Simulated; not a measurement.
This run works on a generated trial structure, not on a known crystal.

Input and command of a plane-wave DFT calculation:

```yaml
crystal:
  lattice:
    - [3.3388174463, 0.0, 0.0]
    - [0.0, 3.3388174463, 0.0]
    - [0.0, 0.0, 3.0632820475]
  atoms:
    - { symbol: B, position: [0.5, 0.5, 0.5] }
    - { symbol: F, position: [0.0, 0.0, 0.5], spin: 0.42 }
    - { symbol: F, position: [0.0, 0.5, 0.0] }
    - { symbol: F, position: [0.5, 0.0, 0.0] }
basis:
  ecutwfc: 420
kpoints:
  mp_grid: { grid: [14, 14, 16] }
hamiltonian:
  xc: pbe
scf:
  occupations: { method: gaussian, width: 0.1 }
output:
  forces: true
  stress: true
  eigenvalues: true
  populations: true
  write_density: true
  write_potential: true
  elf: true
  volumetric_format: npy
magnetization:
  spin_polarized: true
relax:
  adjacent_minimum: "off"
  f_tol: 0.01
  max_steps: 80
  cell: { stress_tol: 0.05 }
```

```bash
dft run input.yaml --threads 1 --pin off --max-ram 2560MiB --backend cpu --events-out ev --progress --plain --runs-dir out
```

Processor: Intel(R) Xeon(R) Processor @ 2.50GHz (Skylake/Cascade Lake), 1 thread, on a host shared with other jobs.

Question: How long does it run, and how much memory does it take?

Answer: About 4 min, peak memory 0.57 GiB. It solves 17 bands at 324 k points (after reduction by symmetry) with about 691 plane waves (on the last cell), in 34 SCF iterations over 4 ionic steps.
